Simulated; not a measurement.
Single point with r2SCAN, with U_eff = 3.71 eV on Ni d, U_eff = 5.11 eV on V d, U_eff = 3.38 eV on O p (all-electron-ortho-atomic projectors), no spin polarisation. Cutoff 500 eV, PAW datasets, 5×5×5 Γ-centred k mesh, methfessel-paxton filling (width 0.0136 eV).

Computed maps in the lattice plane spanned by a (left to right, 5.04 Å, 15 points from zero) and b (bottom to top, 5.04 Å, 15 points from zero), 60° apart, at height 0.659 along c. The fields are smooth PAW ones with compensation charges, not the true ones near nuclei.

Valence density. Digits on a logarithmic scale: 0 up to 0.03 e/Å³, each further digit a factor of 1.6, 9 from 1.3 e/Å³ up:
```
699998532344444
589999742233444
458999854345554
445899875567875
633567899779998
853245799989999
963224699998999
974234579997899
875335788875678
554445899975445
344445899996323
334445799997422
445444579998533
577654357897533
689985334566544
```

ELF. Ten even steps from '0' (0.02) to '9' (0.83):
```
598699400000000
299359820000000
059879820144410
005999410169984
600474244159999
940010179629749
981000059935946
983002214741899
972005884210389
531005999840035
000003995896100
000001895398300
132000399899400
588720038998400
699994002565200
```

Problem. The cell is SrV₂Ni₂O₈. Which atoms lie within 0.2 Å of this plane, and where (fractions of a and b)?

Solution. O at (0.88, 0.57), O at (0.21, 0.88), O at (0.57, 0.21). The whole cell:
```xyz
13
Lattice="2.5182 4.3616 0.0000 -2.5182 4.3616 0.0000 0.0000 -2.9077 7.4592" Properties=species:S:1:pos:R:3 pbc="T T T"
V     0.0000    2.9077    2.0419
V     0.0000    2.9077    5.4173
O     0.0000    2.9077    0.3716
O     0.0000    2.9077    7.0876
Sr    0.0000    0.0000    0.0000
O     0.7889    4.3821    4.9153
O    -1.6713    2.8538    4.9153
O     0.8824    1.4873    4.9153
O    -0.7889    1.4334    2.5440
O     1.6713    2.9617    2.5440
O    -0.8824    4.3282    2.5440
Ni    0.0000    0.0000    3.7946
Ni    0.0000    5.8155    3.6647
```

Origin: a known structure type with other elements, at an estimated volume, so it need not be a known compound. Caveats: no spin polarisation, so a magnetic state may lie lower.

The run behind this (13 atoms in its input) needed 3.6 min on one thread (processor not recorded). The program was a development build.
